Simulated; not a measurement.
# Lu2SiO under compression: one row to predict

The structure comes from a generated guess, relaxed at this level; another structure or a mixture of phases may lie lower.

All numbers below come from DFT PBE, scalar-relativistic, plane waves, PAW. Plane waves to 420 eV, an 8×8×10 mesh through Γ for the 4-atom cell and 0.10 eV Gaussian smearing; no spin polarisation.

```cif
data_structure
_symmetry_space_group_name_H-M 'P4/mmm'
_symmetry_Int_Tables_number 123
_cell_length_a 4.5420
_cell_length_b 4.5420
_cell_length_c 3.7447
_cell_angle_alpha 90.000
_cell_angle_beta 90.000
_cell_angle_gamma 90.000
_cell_volume 77.25
loop_
_atom_site_label
_atom_site_type_symbol
_atom_site_symmetry_multiplicity
_atom_site_Wyckoff_symbol
_atom_site_fract_x
_atom_site_fract_y
_atom_site_fract_z
_atom_site_occupancy
Lu1 Lu 2 f 0.50000 0.00000 0.00000 1
Si1 Si 1 d 0.50000 0.50000 0.50000 1
O1 O 1 a 0.00000 0.00000 0.00000 1
```

The cell was set to several volumes, with shape and atoms relaxed at each where symmetry leaves them free. Pressure is positive in compression, and energies count from the lowest row. No row has a gap on its mesh.

| row | V (Å³/atom) | P (GPa) | ΔE (meV/atom) |
| --- | --- | --- | --- |
| 1 | 16.995 | 13.84 | 91.5 |
| 2 | 17.575 | 9.66 | 49.3 |
| 3 | 18.154 | ? | ? |
| 4 | 18.734 | 2.82 | 5.0 |
| 5 | 19.313 | -0.01 | 0.0 |
| 6 | 19.892 | -2.45 | 4.5 |
| 7 | 20.472 | -4.57 | 17.3 |
| 8 | 21.244 | -6.96 | 45.3 |

Question: Find B = −V·ΔP/ΔV from rows 4 and 6 and from rows 1 and 2, and from the two its slope B′ and its value B0 at zero pressure.

Answer: Rows 4 and 6 give −(18.734 + 19.892)/2 × (-2.45 − (2.82))/(19.892 − 18.734) = 87.9 GPa at a mean pressure of 0.18 GPa. Rows 1 and 2 give −(16.995 + 17.575)/2 × (9.66 − (13.84))/(17.575 − 16.995) = 124.6 GPa at a mean pressure of 11.75 GPa. So B′ = (124.6 − 87.9)/(11.75 − (0.18)) = 3.17 and B0 = 87.9 − 3.17 × (0.18) = 87.3 GPa. A third-order Birch–Murnaghan fit to all the energies gives B0 = 87.1 GPa and B′ = 3.4.

Question: Estimate the pressure and energy of row 3.

Answer: From row 5, V0 = 19.313 × (1 + (-0.01)/87.3) = 19.311 Å³/atom. Murnaghan's form P = (B0/B′)·[(V0/V)^B′ − 1] gives (87.3/3.17) × [(19.311/18.154)^3.17 − 1] = 5.96 GPa; the computed pressure is 6.04 GPa, so the estimate is off by -0.08 GPa. The work of compression from row 4, with the mean of the two pressures, gives ΔE = 5.0 + (5.96 + 2.82)/2 × (18.734 − 18.154)/160.2 × 1000 = 20.9 meV/atom (1 eV/Å³ = 160.2 GPa); the computed value is 21.0 meV/atom.

All volumes keep the k mesh of the relaxed cell. A later test with randomly moved atoms came back to the same energy, though modes that don't fit the test's cell weren't probed.

Wall-clock times, where recorded: PBE fixed-volume relaxation (7 runs, 4 atoms), 48 to 66 s each; PBE cell relaxation (2 runs, 4 to 8 atoms), 80 to 87 s each. They ran on one thread of Intel Xeon Platinum 8375C (Ice Lake). Launch command: `dft run input.yaml --threads 1 --pin off --max-ram 2560MiB --backend cpu --events-out ev --progress --plain --runs-dir out`. Each time covers all that its run computed. The hosts were shared, and the program was a development build.
